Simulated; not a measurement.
## Energy ranking of TbBe₂H₂ structures

The calculation used DFT PBE, scalar-relativistic, plane waves, PAW, and for the lanthanide a 4f-in-core norm-conserving potential. All cells share a 690 eV cutoff and Γ-centred k meshes spaced at most about 0.3 Å⁻¹ (about 0.25 or finer for metals, 2π included). No spin polarisation.

Formation energies are uncorrected and refer to the elements' standard structures at the same level (H₂ as a molecule).

These are static total energies at zero pressure. Only the structures computed here compete, so a lower one can exist. With hydrogen, zero-point motion can shift formation energies by some tens of meV/atom.

Invented guesses were relaxed alike, and ends that match in structure were merged. ΔE counts from the first row. Coordination counts H atoms around Be and Tb (those within 1.25 times the shortest such distance or 1.15 times the sum of covalent radii, 1.27 where that leaves under three; the shortest distance is added where it exceeds 1.18 times the sum of covalent radii). The ends were matched against large subsets of the Crystallography Open Database and the Materials Project, so a missing match doesn't prove that a structure is unreported.

```csv
#,reached from,type and space group,atoms,Å³/atom,coordination,ΔE (meV/atom),gap on mesh (eV),in databases
1,CaMg2Sb2 type (P-3m1),P-3m1 (No. 164),5,10.4,"Tb 6, Be 1",0,0.00,no match
2,random cell,P6/mmm (No. 191),5,9.9,"Tb 6, Be 2",20,0.00,no match
3,random cell,Cmmm (No. 65),5,11.9,"Tb 4, Be 2",380,0.00,no match
4,PrAs2Pd2 type (I4/mmm),I4/mmm (No. 139),5,10.4,"Tb 8, Be 4 from 2.3 Å",516,0.00,no match
5,ErSi2Os2 type (I4/mmm),I4/mmm (No. 139),5,10.4,"Tb 8, Be 4 from 2.1 Å",597,0.00,no match
6,random cell,P6/mmm (No. 191),5,11.8,"Tb 2, Be 6 from 2.2 Å",844,0.00,no match
```

The lowest: Space group P-3m1 (No. 164), trigonal, a = 3.821 Å, c = 4.120 Å. Tb is surrounded by 6 H at 2.25 Å, 6 Be at 2.92 Å and 6 Be at 3.12 Å; Be has 1 H at 1.47 Å, 3 Be at 2.23 Å, 1 H at 2.65 Å, 3 H at 2.82 Å, 3 Tb at 2.92 Å and 3 Tb at 3.12 Å; H has 1 Be at 1.47 Å and 3 Tb at 2.25 Å. Its energy over the elements is −0.22 eV/atom. Whether it is stable depends on the other phases of the system, which aren't compared here. An observed structure of this formula, if there is one, may be missing.

```yaml
crystal:
  lattice:
    - [3.82109, 0.00000, 0.00000]
    - [-1.91054, 3.30916, 0.00000]
    - [0.00000, 0.00000, 4.12012]
  atoms:
    - { symbol: Tb, position: [0.00000, 0.00000, 0.00000] }
    - { symbol: Be, position: [0.33333, 0.66667, 0.46479] }
    - { symbol: Be, position: [0.66667, 0.33333, 0.53521] }
    - { symbol: H, position: [0.33333, 0.66667, 0.10762] }
    - { symbol: H, position: [0.66667, 0.33333, 0.89238] }
```

The second: Space group P6/mmm (No. 191), hexagonal, a = 3.999 Å, c = 3.576 Å. Tb has 6 H at 2.31 Å and 12 Be at 2.92 Å; Be has 2 H at 1.79 Å, 3 Be at 2.31 Å, 6 Tb at 2.92 Å and 6 H at 2.92 Å; H is surrounded by 2 Be at 1.79 Å, 3 Tb at 2.31 Å and 3 H at 2.31 Å. Counting H atoms around Be and Tb, the first has Tb 6, Be 1 and the second has Tb 6, Be 2. Cells relaxed within their symmetry can be saddle points. Some candidate types were left out of the draw beforehand, so a known form may be missing.

The lanthanide is trivalent by construction, without f bands, f moments or other valences. The reference runs of the other elements, and any phases without the lanthanide, used 420 eV, which shifts energies against them by under 10 meV/atom. The lanthanide's reference is the lowest of its hcp, dhcp and fcc cells.
